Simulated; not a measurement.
Level of theory: DFT PBE, scalar-relativistic, plane waves, PAW. All cells share a 420 eV cutoff and Γ-centred k meshes spaced at most about 0.3 Å⁻¹ (about 0.25 or finer for metals, 2π included). Spin is collinear in cells that carry moments; the others ran without spin or lost their moments.

These are static total energies at zero pressure.

Problem. Order these relaxed structures of KVF3 by energy, lowest first, with the energy over the lowest of them.
1. (parallel moments up to 2.2 μB) Space group Pm-3m (No. 221), cubic, a = 4.182 Å. K is surrounded by 12 F at 2.96 Å and 8 V at 3.62 Å; V is surrounded by 6 F at 2.09 Å and 8 K at 3.62 Å; F is surrounded by 2 V at 2.09 Å, 4 K at 2.96 Å and 8 F at 2.96 Å.
2. (parallel moments up to 2.1 μB) Space group P6_3/mmc (No. 194), hexagonal, a = 3.715 Å, c = 13.984 Å. Around K lie 6 F at 2.62 Å; V has 2 F at 1.99 Å and 3 F at 2.14 Å; around F on a site of symmetry 3m lie 1 V at 1.99 Å and 3 K at 2.62 Å; F on a site of symmetry -6m2 is surrounded by 3 V at 2.14 Å.
3. (no moments) Space group Pm-3m (No. 221), cubic, a = 4.109 Å. K is surrounded by 12 F at 2.91 Å and 8 V at 3.56 Å; V is surrounded by 6 F at 2.05 Å and 8 K at 3.56 Å; F has 2 V at 2.05 Å, 4 K at 2.91 Å and 8 F at 2.91 Å.

Solution. 1 (0 meV/atom), 2 (191 meV/atom), 3 (307 meV/atom). Forms: cell 1 cubic perovskite type, Pm-3m; cell 2 P6_3/mmc; cell 3 cubic perovskite type, Pm-3m. Counting F atoms around K and V (those within 1.25 times the shortest such distance or 1.15 times the sum of covalent radii, 1.27 where that leaves under three): cell 1 has K 12, V 6; cell 2 has K 6, V 5; cell 3 has K 12, V 6. Origin: cell 1, reached from a cell as deposited in COD, among other starts; cell 2 and cell 3, invented. The lowest form computed is the arrangement of cell 1 with opposed moments near 2.2 μB (P4/mbm), 8 meV/atom below it.

In such compounds of V a zero gap at this level may well be an artefact, since no Hubbard U is applied. In Pm-3m at 13.9 Å³/atom an odd number of electrons in the primitive cell allows no gap without spin; a larger cell or a magnetic state could open one. Another magnetic order may lie lower. Cells relaxed within their symmetry can be saddle points. Some candidate types were left out of the draw beforehand, so a known form may be missing.
